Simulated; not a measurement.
**Forms of LaY4F: one energy to predict**

Computed with DFT PBE, scalar-relativistic, plane waves, PAW. Settings: cutoff 420 eV, Γ-centred meshes spaced at most about 0.3 Å⁻¹, and about 0.25 Å⁻¹ or finer for metals (2π included), Gaussian smearing. No spin polarisation.

All energies are static (0 K, no zero-point motion). Rows are sorted by volume; energies count from the lowest form computed. Coordination counts La or Y atoms around F (for each partner element, those within 1.25 times its shortest distance or 1.15 times the sum of covalent radii, where it is the nearest in units of that sum or under 1.3; the shortest distance is added where it exceeds 1.18 times the sum of covalent radii). The table shows 5 of 6 forms computed.

```csv
row,form,source,atoms,coordination,V (Å³/atom),gap on mesh (eV),ΔE (meV/atom)
1,P4/mmm,invented,6,F 8 from 3.0 Å,30.5,0,227
2,P-6m2,invented,6,F 6,30.9,0,0
3,P6/mmm,invented,6,F 2,32.0,0,252
4,F-43m,invented,6,F 4 from 4.1 Å,34.9,0,457
5,P4/mmm,invented,6,F 6,38.3,0,?
```

The cell of row 5:

Space group P4/mmm (No. 123). a = 6.794 Å, b = 6.794 Å, c = 4.977 Å, α = 90.00°, β = 90.00°, γ = 90.00°
| atom | site | symmetry | x | y | z |
| --- | --- | --- | --- | --- | --- |
| La | 1d | 4/mmm | 0.5000 | 0.5000 | 0.5000 |
| Y | 4j | m.2m | 0.2419 | 0.2419 | 0.0000 |
| F | 1c | 4/mmm | 0.5000 | 0.5000 | 0.0000 |

Question: Estimate the missing energy, and say where the row ranks.

Answer: 0.45 eV/atom, which puts it above row 3 and level, within the accuracy, with row 4. Counting La or Y atoms around F, row 5 and the lowest form (row 2) both have F 6.

An observed structure of this formula, if there is one, may be missing.

The k mesh leaves some 4 meV/atom of noise in the energy of each metallic cell. Cells relaxed within their symmetry can be saddle points. Some types were kept out of the candidates beforehand, so the set may lack a known form.
